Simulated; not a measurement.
Relaxed sheet of LuTeCl:

```yaml
crystal:
  lattice:
    - [3.94932, 0.00000, 0.00000]
    - [-1.97466, 3.42021, 0.00000]
    - [0.00000, 0.00000, 32.00000]
  periodic: [true, true, false]
  atoms:
    - { symbol: Lu, position: [0.00000, 0.00000, 0.49894] }
    - { symbol: Te, position: [0.33333, 0.66667, 0.55554] }
    - { symbol: Cl, position: [0.33333, 0.66667, 0.44551] }
```

These are results of an electronic-structure code, DFT PBE+D3(BJ), scalar-relativistic, plane waves, PAW, not measurements. Plane waves to 420 eV, a k mesh through Γ of 9×9×1 on the computed 3-atom cell and Gaussian smearing (0.02 eV); no spin polarisation. No periodic images along c.

Atoms relax at each strain; gaps are the least on the k mesh and, where one was run, the band path; stress is positive in compression. Unstrained, the thickness is 3.521 Å; its gap was read on the k mesh alone and doesn't compare with the rows, so it is left out.

Problem. How does it respond to biaxial strain?

Solution. 
| strain (%) | ΔE (meV/cell) | σxx (N/m) | σyy (N/m) | gap | thickness (Å) |
| --- | --- | --- | --- | --- | --- |
| -4 | 88.6 | 2.86 | 2.86 | 0.52 eV | 3.590 |
| -2 | 21.1 | 1.32 | 1.32 | 0.79 eV | 3.553 |
| +2 | 20.3 | -1.15 | -1.15 | 1.26 eV | 3.491 |
| +4 | 77.5 | -2.12 | -2.12 | 1.48 eV | 3.462 |
| +7 | 223.6 | -3.30 | -3.30 | 1.76 eV | 3.425 |

Spin-orbit coupling is left out, which matters for the bands of heavy elements. The sheet is a generated trial structure of the 1H type, which may not exist. Gaps are read on the k points sampled, so a band crossing between them can be missed.

The stresses at ±2 % give slopes of 62 (xx) and 62 N/m (yy), which are C11 + C12 and C22 + C12 of the sheet. The energy agrees: (ΔE₊ + ΔE₋)/(ε²·A) with A = 13.51 Å² is 123 N/m, against their sum of 124 N/m.

Wall-clock times with 3 atoms in the input, where recorded: PBE+D3(BJ) cell relaxation, 33 s; PBE+D3(BJ) relaxation (5 runs), 35 to 51 s each. They ran on 2 threads of Arm Neoverse V2. Launch command: `dft run input.yaml --threads 2 --pin off --max-ram 5632MiB --backend cpu --events-out ev --progress --plain --runs-dir out`. This isn't a like-for-like benchmark. The hosts were shared, and the program was a development build.
